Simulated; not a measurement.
Li₂O in the antifluorite structure, relaxed with r2SCAN: space group Fm-3m (No. 225), cubic; a = 4.573 Å in the conventional setting, 7.97 Å³ an atom. O is surrounded by 8 Li at 1.98 Å; Li is surrounded by 4 O at 1.98 Å. It was then strained (isotropic on every length). Unstrained, HSE06 gives 6.654 eV (Γ → X, 6×6×6 mesh), and the band edges keep their places in every row. Stress is positive in compression. Calculated for a static, non-magnetic cell.

```
strain (%)  ln(V/V₀)  ΔE_g, HSE06 (eV)  Δpressure, r2SCAN (GPa)
     -4.31   -0.1322            +0.304                   +14.90
     -0.34   -0.0102            +0.024                    +0.91
     +0.48   +0.0144            -0.034                    -1.22
      +1.0   +0.0299            -0.070                    -2.45
      +3.0   +0.0887            -0.213                    -6.50
```

(1) Fit ΔE_g = a x + b x² to these rows by least squares, with x = ln(V/V₀).

(2) Fit the change of pressure in the same way.

(3) Predict the withheld row at -2.5 % (x = -0.0760).

Answers

(1) The normal equations take Σx² = 2.655e-02, Σx³ = -1.584e-03, Σx⁴ = 3.682e-04, ΣxΔE = -6.191e-02 and Σx²ΔE = 3.570e-03, and give a = -2.36 eV, b = -0.5 eV; the largest residual is 0.001 eV. a is the volume deformation potential of this gap.

(2) Δpressure = -89.0 x + (179) x² GPa. So B₀ = 89.0 GPa and B′ ≈ 2 × 179/89.0 = 4.0; two terms over so wide a range bias B₀ by a few per cent and B′ by more; the gap's pressure coefficient at zero is −a/B₀ = +27 meV/GPa, with HSE06's a and r2SCAN's B₀.

(3) ΔE_g ≈ -2.36 × (-0.0760) + (-0.5) × (-0.0760)² = +0.176 eV, and Δpressure ≈ +7.80 GPa. The runs give +0.177 eV and +7.67 GPa, off by +0.001 eV and -0.13 GPa.

The meshes of the hybrids are coarse, so their gaps aren't converged to the digits shown.

Wall times with 3 atoms in the input: r2SCAN single point (7 runs), 0.84 to 2.3 s each; HSE06 single point (7 runs), 9.3 to 34 s each. They ran on 2 to 4 threads (processor not recorded). This isn't a like-for-like benchmark. The program was a development build.
